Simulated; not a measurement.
# SbRu2 (P1): convergence with wavefunction cutoff

Aim: find how far wavefunction cutoff must go before the results for SbRu2 settle, at PBEsol. This setting moves, with any that are tied to it; all else stays.

Everything below comes from runs of the program. Logs are shortened: lines on timing, memory, paths and dates and some standing lists are left out, and cuts for length are marked.

**1. The cell of the first run**

The typed cell holds 3 atoms: a = 3.565 Å, b = 3.565 Å, c = 6.183 Å, α = 116.38°, β = 116.38°, γ = 51.09°.

The cell was built by a generator and needn't be a form met in nature.

The cell isn't the ideal one: atoms moved at random, drawn with an rms of 0.05 Å.

**2. With wavefunction cutoff 200 eV**

File input.yaml:

```yaml
crystal:
  lattice:
    - [3.21674127, -1.53736171, 0.0]
    - [3.21674127, 1.53736171, 0.0]
    - [-3.0451364, 0.0, 5.38121799]
  atoms:
    - { symbol: Sb, position: [-0.006233, 0.007462, -0.000415] }
    - { symbol: Ru, position: [0.713575, 0.745575, 0.223604] }
    - { symbol: Ru, position: [0.259048, 0.283688, 0.765376] }
hamiltonian:
  xc: pbesol
  pseudopotentials: { kind: paw }
kpoints:
  mp_grid: { grid: [7, 7, 4] }
scf:
  occupations: { method: fermi_dirac, width: 0.1 }
output:
  forces: true
  stress: true
  eigenvalues: true
basis:
  ecutwfc: "200 eV"
```

Potentials or basis: built-in PAW.

The run is started by

```bash
> dft run input.yaml --threads 2 --pin off --max-ram 5632MiB --backend cpu --events-out ev --progress --plain --runs-dir out
```

The program printed:

```text
Warning: basis.ecutwfc = 200 eV is below the records' recommended 420 eV, and the density's cutoff is lower with it unless basis.ecutrho_ratio is high enough to keep the records' density cutoff: compare with a run at a higher cutoff
Warning: RAYON_NUM_THREADS=2 ignored (pool sized by the plan → 2); use --threads N
Engine: dft, aarch64-unknown-linux-gnu
Pseudopotentials: kind: paw
Pseudopotential: Sb, paw, valence charge 15, recommended cutoff 420 eV (normal), Sb.paw
Pseudopotential: Ru, paw, valence charge 16, recommended cutoff 420 eV (normal), Ru.paw
Functional definition: PBEsol
  exchange = pbesol_x
  correlation = pbesol_c
Crystal: 3 atoms, lattice volume = 53.223 Å³
Basis set: ecut = 200 eV, 335 PW (Γ), exchange–correlation on 36×36×60 points (8 copies of the dense FFT grid, shifted against one another)
Bands: 29, of which v1, the nominal top of the filled ones, is band 24 counted from 1 (23 counted from 0)
Symmetry: 1 space group operations
Space group: P1 (ITA 1), of the structure as read, at distance tolerance 3.8e-5 Å
k-points: 99 of 196 (time reversal used)
Non-local potential: Sb, projectors of the file, l = 0: 2, l = 1: 2, l = 2: 2, l = 3: 2
Non-local potential: Ru, projectors of the file, l = 0: 3, l = 1: 2, l = 2: 2, l = 3: 1
PAW form: soft (Blöchl's): semilocal exchange-correlation on the pseudo side does not see the compensation charge
PAW frozen core: Sb, regenerated for the run's functional, and the local potential with it (the file was generated under x = pbe(κ = 0.804, μ = 0.2195149727645171), c = pbe(β = 0.06672455060314922))
PAW frozen core: Ru, regenerated for the run's functional, and the local potential with it (the file was generated under x = pbe(κ = 0.804, μ = 0.2195149727645171), c = pbe(β = 0.06672455060314922))
PAW one-centre angular grid: Sb, 590 points (default); XC on 64 Gauss nodes
PAW one-centre angular grid: Ru, 590 points (default); XC on 64 Gauss nodes
Initial density: superposition of atomic densities (neutral atoms: chi_scale 0, normalization atom), corrected by the library's trained network
Initial wavefunctions: pseudopotential atomic-orbital guess
Functional: x = pbesol(κ = 0.804, μ = 0.12345679012345678), c = pbesol(β = 0.046)
[... 15 lines left out ...]
E sigma→0 (E₀):  -18001.308758 eV
Entropy (-TS):   -0.129843 eV (-43.281 meV/atom)
Fermi energy:    16.893058 eV
--- Per-component energies (eV) ---
  E_band       = -394.190458
  E_kinetic    = 1354.020635
  E_local      = -5536.196517  (includes V_loc(G=0)·N_el)
  E_nonlocal   = 980.740252
  E_hartree    = 2168.069154
  E_xc         = -540.183222
  E_vxc        = -604.589247  (∫ρ·V_xc dr)
  E_paw        = -11278.627322  (= ΣΔE_a)
  E_vpaw       = -924.291051  (= ΣTr[D̂ρ^β])
  E_aug_tail   = -0.010142  (compensation charges beyond the density's cutoff)
  E_ewald      = -5149.895123
  E_core_change = 0.838449  (= ΣΔE_core)
  E_smearing   = -0.129843  (= −TS)
  E_closure    = 0.000000  (closes the sum)
  Σ components = -18001.373679   (vs F -18001.373679, Δ=0.00e0)
--- Forces (eV/Å), atoms counted from 1 ---
  atom   1  Sb    -0.96602881     1.65787375    -0.59384139
  atom   2  Ru    10.21424795    -1.06745583    14.89544446
  atom   3  Ru    -9.24822691    -0.59040530   -14.30161171
  max |Σ_I F_I| component: 1.26e-5 eV/Å
--- Stress (GPa, compression-positive) ---
       26.679053      -1.202484      72.488429
       -1.202484     168.019769      -1.706941
       72.488427      -1.706941      84.670875
  P = ⅓ Tr σ = 93.1232 GPa (931.232 kbar)
--- Band table (eV; the first three rows and the last of 99) ---
  k-point 0: bands = ["-56.9442", "-56.9128", "-26.5188", "-26.4596", "-26.3045", "-26.0099", "-25.7680", "-25.5210", "-14.0201", "-13.4697", "-13.4382", "-13.4042", "-13.2113", "4.3046", "10.5756", "12.4246", "13.2871", "13.7552", "14.9949", "15.7603", "15.8414", "16.1569", "16.5132", "16.9233", "17.5837", "18.9844", "23.2601", "24.3920", "26.9791"]
  k-point 1: bands = ["-56.9441", "-56.9136", "-26.5753", "-26.5471", "-26.3720", "-26.2724", "-25.7983", "-25.6890", "-14.0764", "-13.7645", "-13.6366", "-13.6109", "-13.5785", "4.3364", "10.4977", "12.4076", "13.1241", "13.5024", "14.7596", "15.4010", "15.6337", "15.7222", "16.3442", "16.5738", "17.0195", "20.5744", "23.3815", "24.7950", "26.4376"]
  k-point 2: bands = ["-56.9431", "-56.9141", "-26.7149", "-26.4978", "-26.4501", "-26.2692", "-25.7549", "-25.6948", "-14.1366", "-14.0175", "-13.7554", "-13.6508", "-13.3144", "4.3916", "10.3961", "12.4145", "12.8912", "13.5344", "14.8762", "15.0402", "15.6222", "15.7799", "16.0689", "16.3231", "16.7108", "22.7653", "23.6537", "24.1187", "25.4325"]
  k-point 98: bands = ["-56.9252", "-56.9109", "-26.5720", "-26.4628", "-26.4135", "-26.2698", "-25.7937", "-25.6907", "-13.8009", "-13.7106", "-13.6056", "-13.4476", "-13.2842", "6.3886", "10.3997", "12.0007", "13.1204", "13.9078", "15.3332", "15.4469", "16.3432", "16.4259", "16.8052", "17.5977", "17.8695", "18.9892", "20.2152", "22.4369", "23.6711"]
```

Run time: 3.1 s. Hardware: 2 threads of Arm Neoverse V2, shared host; peak memory 0.34 GiB.

What came out:

```
Free energy            : -18001.3737 eV
Pressure               : 93.1 GPa
Largest force          : 18.093 eV/Å
Band gap on the k mesh : none (metal or under the smearing width)
```

**3. With wavefunction cutoff 250 eV**

Changes to input.yaml since step 2:

```diff
@@ -21,2 +21,2 @@
 basis:
-  ecutwfc: "200 eV"
+  ecutwfc: "250 eV"
```

Potentials or basis: built-in PAW.

The run is started by

```bash
> dft run input.yaml --threads 2 --pin off --max-ram 5632MiB --backend cpu --events-out ev --progress --plain --runs-dir out
```

Wall time 3.9 s (2 threads of Arm Neoverse V2, shared host); peak memory 0.35 GiB.

Results:

| Item | Value |
| --- | --- |
| Free energy | -18026.6886 eV |
| Pressure | 85.3 GPa |
| Largest force | 16.466 eV/Å |
| Band gap on the k mesh | none (metal or under the smearing width) |

**4. With wavefunction cutoff 300 eV**

Changes to input.yaml since step 3:

```diff
@@ -21,2 +21,2 @@
 basis:
-  ecutwfc: "250 eV"
+  ecutwfc: "300 eV"
```

The run is started by

```bash
> dft run input.yaml --threads 2 --pin off --max-ram 5632MiB --backend cpu --events-out ev --progress --plain --runs-dir out
```

Run time: 4.2 s. Hardware: 2 threads of Arm Neoverse V2, shared host; peak memory 0.33 GiB.

Results:

- Free energy: -18030.2587 eV
- Pressure: 82.4 GPa
- Largest force: 16.082 eV/Å
- Band gap on the k mesh: none (metal or under the smearing width)

**5. With wavefunction cutoff 350 eV**

Changes to input.yaml since step 4:

```diff
@@ -21,2 +21,2 @@
 basis:
-  ecutwfc: "300 eV"
+  ecutwfc: "350 eV"
```

The run is started by

```bash
> dft run input.yaml --threads 2 --pin off --max-ram 5632MiB --backend cpu --events-out ev --progress --plain --runs-dir out
```

It took 5 s on 2 threads of Arm Neoverse V2, shared host; peak memory 0.35 GiB.

Results:

```
Free energy            : -18030.6607 eV
Pressure               : 82.2 GPa
Largest force          : 16.038 eV/Å
Band gap on the k mesh : none (metal or under the smearing width)
```

**6. With wavefunction cutoff 400 eV**

Changes to input.yaml since step 5:

```diff
@@ -21,2 +21,2 @@
 basis:
-  ecutwfc: "350 eV"
+  ecutwfc: "400 eV"
```

Potentials or basis: built-in PAW.

The run is started by

```bash
> dft run input.yaml --threads 2 --pin off --max-ram 5632MiB --backend cpu --events-out ev --progress --plain --runs-dir out
```

Wall time 6.1 s (2 threads of Arm Neoverse V2, shared host); peak memory 0.36 GiB.

It converged, with:

```
Free energy            : -18030.6921 eV
Pressure               : 82.1 GPa
Largest force          : 16.022 eV/Å
Band gap on the k mesh : none (metal or under the smearing width)
```

**7. With wavefunction cutoff 450 eV**

Changes to input.yaml since step 6:

```diff
@@ -21,2 +21,2 @@
 basis:
-  ecutwfc: "400 eV"
+  ecutwfc: "450 eV"
```

The run is started by

```bash
> dft run input.yaml --threads 2 --pin off --max-ram 5632MiB --backend cpu --events-out ev --progress --plain --runs-dir out
```

It took 7.1 s on 2 threads of Arm Neoverse V2, shared host; peak memory 0.39 GiB.

The run converged. Its results:

* Free energy: -18030.7004 eV
* Pressure: 82.0 GPa
* Largest force: 16.011 eV/Å
* Band gap on the k mesh: none (metal or under the smearing width)

**8. With wavefunction cutoff 500 eV**

Changes to input.yaml since step 7:

```diff
@@ -21,2 +21,2 @@
 basis:
-  ecutwfc: "450 eV"
+  ecutwfc: "500 eV"
```

The run is started by

```bash
> dft run input.yaml --threads 2 --pin off --max-ram 5632MiB --backend cpu --events-out ev --progress --plain --runs-dir out
```

It took 8 s on 2 threads of Arm Neoverse V2, shared host; peak memory 0.41 GiB.

The run converged. Its results:

```
Free energy            : -18030.7051 eV
Pressure               : 82.0 GPa
Largest force          : 16.005 eV/Å
Band gap on the k mesh : none (metal or under the smearing width)
```

**9. With wavefunction cutoff 600 eV**

Changes to input.yaml since step 8:

```diff
@@ -21,2 +21,2 @@
 basis:
-  ecutwfc: "500 eV"
+  ecutwfc: "600 eV"
```

Potentials or basis: built-in PAW.

The run is started by

```bash
> dft run input.yaml --threads 2 --pin off --max-ram 5632MiB --backend cpu --events-out ev --progress --plain --runs-dir out
```

Run time: 11 s. Hardware: 2 threads of Arm Neoverse V2, shared host; peak memory 0.45 GiB.

Results (log left out):

| Item | Value |
| --- | --- |
| Free energy | -18030.7067 eV |
| Pressure | 82.0 GPa |
| Largest force | 16.004 eV/Å |
| Band gap on the k mesh | none (metal or under the smearing width) |

**10. With wavefunction cutoff 800 eV**

Changes to input.yaml since step 9:

```diff
@@ -21,2 +21,2 @@
 basis:
-  ecutwfc: "600 eV"
+  ecutwfc: "800 eV"
```

The run is started by

```bash
> dft run input.yaml --threads 2 --pin off --max-ram 5632MiB --backend cpu --events-out ev --progress --plain --runs-dir out
```

Wall time 15 s (2 threads of Arm Neoverse V2, shared host); peak memory 0.57 GiB.

It converged, with:

| Quantity | Value |
| --- | --- |
| Free energy | -18030.7075 eV |
| Pressure | 82.0 GPa |
| Largest force | 16.003 eV/Å |
| Band gap on the k mesh | none (metal or under the smearing width) |

**11. Result**

| wavefunction cutoff | energy less the tightest run, at zero smearing (meV/atom) | pressure (GPa) | largest force (eV/Å) | SCF cycles | CPU time (s) | peak memory (GiB) |
| --- | --- | --- | --- | --- | --- | --- |
| 200 eV | 9775.75 | 93.12 | 18.093 | 8 | 6 | 0.34 |
| 250 eV | 1339.28 | 85.34 | 16.466 | 7 | 7.6 | 0.35 |
| 300 eV | 149.63 | 82.42 | 16.082 | 7 | 8.3 | 0.33 |
| 350 eV | 15.62 | 82.23 | 16.038 | 7 | 9.9 | 0.35 |
| 400 eV | 5.14 | 82.11 | 16.022 | 7 | 12 | 0.36 |
| 450 eV | 2.35 | 82.03 | 16.011 | 7 | 14 | 0.39 |
| 500 eV | 0.81 | 82.00 | 16.005 | 7 | 16 | 0.41 |
| 600 eV | 0.26 | 81.99 | 16.004 | 7 | 22 | 0.45 |
| 800 eV | 0.00 | 81.99 | 16.003 | 7 | 29 | 0.57 |

Against the tightest run, the energy stays within 1 meV/atom from 500 eV on; the pressure stays within 0.1 GPa from 450 eV on; the largest force stays within 0.005 eV/Å from 500 eV on. The tightest run that finished is the yardstick and may itself not be fully converged.

Caveats: the PAW data sets come from PBE, with cores solved anew for the run's functional, which leaves a small shift of forces and pressure.
